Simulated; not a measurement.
Structure: an ordered 8-atom cell of LaScN2 on the wurtzite lattice (Pmn2_1), at its r2SCAN minimum. It is orthorhombic, Pmn2_1 (No. 31); a = 3.755 Å, b = 6.767 Å, c = 5.504 Å in the conventional setting, 17.48 Å³ an atom. Sc is surrounded by 4 N at 2.09–2.17 Å; La is surrounded by 4 N at 2.38–2.56 Å; N is surrounded by 3 Sc at 2.09–2.17 Å and 1 La at 2.47 Å; N is surrounded by 1 Sc at 2.12 Å and 3 La at 2.38–2.56 Å.

The questions ask for values computed with a PAW code on this geometry. Note: simulated data, non-magnetic, for a generated structure that need not be the stable one.

Problem. Is there a gap with PBE, and of what kind?

Solution. The PBE gap is indirect, 1.63 eV (R to S–Y (0.30 of the way from S)), below the direct gap of 1.74 eV at S–Y (0.20 of the way from S).

Problem. How does the gap change from PBE to PBE+SOC (8×4×6)?

Solution. With PBE+SOC the valence top lies at R and the conduction bottom at S–Y (0.30 of the way from S), 1.62 eV higher; the smallest vertical gap, at S–Y (0.20 of the way from S), is 1.72 eV. The gap differs by -0.01 eV from PBE's.

Problem. How does the gap change from PBE to r2SCAN (8×4×6)?

Solution. With r2SCAN the valence top lies at R and the conduction bottom at S–Y (0.30 of the way from S), 1.92 eV higher; the smallest vertical gap, at S–Y (0.20 of the way from S), is 2.02 eV. The gap differs by +0.29 eV from PBE's.

Problem. What does HSE06 give for the gap (4×2×4 mesh)?

Solution. With HSE06 the valence top lies at R and the conduction bottom at S–Y (0.30 of the way from S), 2.56 eV higher; the smallest vertical gap, at S–Y (0.20 of the way from S), is 2.69 eV. The gap differs by +0.93 eV from PBE's.

Problem. Roughly how does the cost of the HSE06 run (4×2×4) compare with r2SCAN's (8×4×6)?

Solution. About 4 times as much (9 core-minutes against 2.2 core-minutes, on 4 threads of Arm Neoverse V1 (shared host)).

Only the levels marked +SOC include spin-orbit coupling.

Where an edge lies off the special points, it is a point of the mesh or the k point where a search put PBE's edge or least direct gap, reused for the other functionals, whose own edges may lie a little apart; PBE's own value is read along its path and can be a few hundredths of an eV high.

The meshes of the hybrids are coarse, so their gaps aren't converged to the digits shown.
